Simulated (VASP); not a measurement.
Crystal: AlB3P4.

```
Al B P
1.0
    -3.21169    3.21169    3.21169
     3.21169   -3.21169    3.21169
     3.21169    3.21169   -3.21169
Al B P
1 3 4
Cartesian
  0.0000 0.0000 0.0000
  0.0000 0.0000 3.2117
  0.0000 3.2117 0.0000
  3.2117 0.0000 0.0000
  2.0866 2.0866 2.0866
  -1.1250 1.1250 1.1250
  1.1250 -1.1250 1.1250
  1.1250 1.1250 -1.1250
```

The cell was built by a generator and needn't be a form met in nature.

```yaml
Program: VASP 6.6.1
Task: relaxation of cell and atoms
Functional: PBE
Potentials_or_basis: VASP PAW PBE potentials, release 64 (Al, B, P)
Cutoff: 520 eV
k_mesh: 3 × 3 × 3
Occupations: gaussian, width 0.15 eV
Spin: no spin polarisation
```

At the start: pressure 10.0 GPa; volume 16.56 Å³/atom.

Problem. Where does the relaxation end?

Solution. Over 12 steps the energy falls by 1085.1 meV/atom and the volume is 11.55 Å³/atom (-30.3 %); space group I-43m (No. 217, to 0.05 Å).

The path:
```csv
step,energy change (eV),largest force (eV/Å),pressure (GPa),volume (Å³)
1,0.0000,9.0863,9.98,132.51
2,-4.0541,0.3838,-17.05,153.31
3,-4.6327,1.0419,-13.16,145.70
4,-6.9603,1.0670,-10.29,121.16
5,-8.3994,1.0132,-2.25,98.89
6,-2.4613,0.8365,98.28,62.87
7,-8.3399,1.5113,2.69,94.90
8,-8.3531,1.4772,7.75,90.25
9,-8.6205,0.0777,4.21,88.29
10,-8.6325,0.0903,4.60,88.72
11,-8.6748,0.0387,-1.37,93.77
12,-8.6806,0.0142,-0.10,92.40
```

Final structure:
```
Al B P
1.0
    -2.84797    2.84797    2.84797
     2.84797   -2.84797    2.84797
     2.84797    2.84797   -2.84797
Al B P
1 3 4
Cartesian
  0.0000 0.0000 0.0000
  0.0000 0.0000 2.8480
  0.0000 2.8480 0.0000
  2.8480 0.0000 0.0000
  1.5110 1.5110 1.5110
  -1.3369 1.3369 1.3369
  1.3369 -1.3369 1.3369
  1.3369 1.3369 -1.3369
```

Caveat: the k mesh is coarse (spacing up to 0.46 Å⁻¹), so the values aren't converged; the volume moved by over 15 % at a fixed basis, so the end points are rough.

Timing: the PBE cell relaxation behind this (8 atoms in its input) took 26 s on 4 MPI ranks of Intel Xeon Platinum 8488C (Sapphire Rapids). Command: `mpirun -np 4 vasp_std > vasp.out`. The host was shared with other jobs.
